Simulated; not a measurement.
**EuF2 (MoSi2-type structure)**

Computed with an electronic-structure code (plane waves, PAW, 420 eV cutoff): PBE+U (U_eff = 6 eV on Eu 4f), scalar-relativistic, collinear spin, 10×10×10 k-mesh, Gaussian smearing of 0.05 eV. The datasets are the program's generated set soft_2.

```yaml
crystal:
  lattice:
    - [-1.72272, 1.72272, 3.73587]
    - [1.72272, -1.72272, 3.73587]
    - [1.72272, 1.72272, -3.73587]
  atoms:
    - { symbol: Eu, position: [0.00000, 0.00000, 0.00000] }
    - { symbol: F, position: [0.34080, 0.34080, 0.00000] }
    - { symbol: F, position: [0.65920, 0.65920, 0.00000] }
```

The start was a prototype's sites filled with these elements. The Crystallography Open Database lists the compound in space group Fm-3m, so this is a trial structure.

The geometry is fixed. Moments are started on Eu in several ways. q is the propagation vector of an order in a doubled cell, in units of this cell's reciprocal vectors; doubled cells take an equivalent mesh or are counted from a ferromagnetic run in the same cell, unless said otherwise. Energies count from the first row, the state in which the cell was relaxed.

The starts:
- ferromagnetic
- no spin polarisation
- antiparallel, q = (0, 0, 1/2)
- antiparallel, q = (0, 1/2, 0)
- antiparallel, q = (1/2, 1/2, 1/2)

(1) Which start ends lowest?

Answer:

(1) Lowest, alike within 0.5 meV/atom: ferromagnetic; antiparallel, q = (1/2, 1/2, 1/2).

```json
{"start": "ferromagnetic", "largest typed moment (μB)": "7.46*", "ΔE (meV/atom)": "0.0", "gap on the mesh (eV)": "2.03", "P (GPa)": "0.1", "final spin moments (μB)": "Eu 6.79"}
{"start": "no spin polarisation", "largest typed moment (μB)": "0.00", "ΔE (meV/atom)": "3550.3", "gap on the mesh (eV)": "metal", "P (GPa)": "-6.3", "final spin moments (μB)": "none"}
{"start": "antiparallel, q = (0, 0, 1/2)", "largest typed moment (μB)": "7.00*", "ΔE (meV/atom)": "2.6", "gap on the mesh (eV)": "2.44", "P (GPa)": "0.2", "final spin moments (μB)": "Eu 6.78, -6.78"}
{"start": "antiparallel, q = (0, 1/2, 0)", "largest typed moment (μB)": "7.00*", "ΔE (meV/atom)": "1.6", "gap on the mesh (eV)": "2.45", "P (GPa)": "0.2", "final spin moments (μB)": "Eu 6.78, -6.78"}
{"start": "antiparallel, q = (1/2, 1/2, 1/2)", "largest typed moment (μB)": "7.00*", "ΔE (meV/atom)": "0.2", "gap on the mesh (eV)": "2.23", "P (GPa)": "0.1", "final spin moments (μB)": "Eu 6.79, -6.79"}
```

A star marks runs that didn't start from the typed moments alone: they went on from the state of an earlier run.

The next distinct energy lies only 1.6 meV/atom above the lowest at one geometry; relaxing each state, or a finer mesh, could change the order.

The row without spin polarisation prices the pairing of the open shell's electrons, in one of several fillings that the shell can take under U, not a magnetic ordering energy.

Only orders that fit these small cells were tried, so the real crystal's order may be another.

Hund's first rule gives Eu²⁺ with 7 f electrons 7 unpaired spins, a spin moment of 7 μB; the run has 6.79 μB on Eu (atomic spheres) and 7.01 f electrons on orthogonalised orbitals. The moment is close to the ion's, so in this run the shell is localised and nearly fully polarised.

These numbers lack spin–orbit coupling. Site moments are of spin, integrated over atomic spheres.

Timing: 7 of the runs behind this (inputs of 3 to 6 atoms) took 6.4 to 50 s of wall time each (median 25 s), on 2 threads of Arm Neoverse V2. Among them: PBE+U single point, 9.6 s; PBE+U fixed-volume relaxation, 50 s. Launch command: `dft run input.yaml --threads 2 --pin off --max-ram 2662MiB --backend cpu --events-out ev --progress --plain --runs-dir out`. This isn't a like-for-like benchmark. The hosts were shared, so the times are rough. The program was a development build.
